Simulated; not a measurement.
# InGaN2: a single-point run

The task is a single-point run on InGaN2. The structure is shown as the input types it. The cell is built on a prototype (ordering on zincblende) and needn't be the phase found in nature.

Program: an electronic-structure code. Level of theory: density functional or hybrid calculation with the settings of its input, plane waves (as first typed). These are calculated values, not measurements.

1 further run of the same task is left out (for a known fault of the program).

## Step 1: The starting structure

The structure is trigonal, space group R3m (No. 160). Conventional cell: a = 3.354 Å, b = 3.354 Å, c = 16.571 Å, α = 90.00°, β = 90.00°, γ = 120.00°. Ga (site symmetry 3m) is surrounded by 4 N at 1.92 to 2.03 Å. Around In (site symmetry 3m) lie 4 N at 2.11 to 2.17 Å. N (site symmetry 3m) is surrounded by 3 Ga at 2.03 Å and 1 In at 2.17 Å. N (site symmetry 3m) is surrounded by 1 Ga at 1.92 Å and 3 In at 2.11 Å.

Structure file:

```
Ga In N
1.0
     1.67714    0.96830    5.52353
    -1.67714    0.96830    5.52353
     0.00000   -1.93660    5.52353
Ga In N
1 1 2
Cartesian
  1.6771 0.9683 5.5064
  0.0000 0.0000 8.2765
  0.0000 0.0000 6.1048
  0.0000 0.0000 14.6343
```

## Step 2: The calculation

The input, input.yaml:

```yaml
crystal:
  lattice:
    - [1.6771431268, 0.9682990357, 5.5235297027]
    - [-1.6771431268, 0.9682990357, 5.5235297027]
    - [0.0, -1.9365980714, 5.5235297027]
  atoms:
    - { symbol: Ga, position: [0.9989676314, -0.0010323686, -0.0010323686] }
    - { symbol: In, position: [0.4994718088, 0.4994718088, 0.4994718088] }
    - { symbol: "N", position: [0.3684123773, 0.3684123773, 0.3684123773] }
    - { symbol: "N", position: [0.8831481825, 0.8831481825, 0.8831481825] }
kpoints:
  mp_grid: { grid: [6, 6, 6] }
hamiltonian:
  xc: pbe
scf:
  occupations: { method: fixed }
  n_extra_bands: 5
  max_iter: 58
output:
  forces: true
  stress: true
  eigenvalues: true
basis:
  ecutwfc: 120
```

Launch:

```bash
$ dft run input.yaml --threads 4 --pin off --max-ram 3686MiB --backend cpu --events-out ev --progress --plain --runs-dir out
```

What happens when this is run?

This run ends as converged, with warnings (band overlap at count, cutoff below recommended, metallic iterate). It gives a largest force of 2.4 eV/Å, which is large; a structure far from rest gives such values too, whatever the setting.

In the input, basis.ecutwfc is 120. The cutoff lies far under what these potentials need. The potentials' recommended cutoff is 420 eV.

To check: delete basis.ecutwfc (the default then holds).

Timing: of two timed runs behind this (inputs of 4 atoms), the shorter took 1.1 s of wall time and the longer 2.9 s, on 4 threads of Arm Neoverse N1. For example: PBE single point, 2.9 s. The hosts were shared, and the program was a development build.
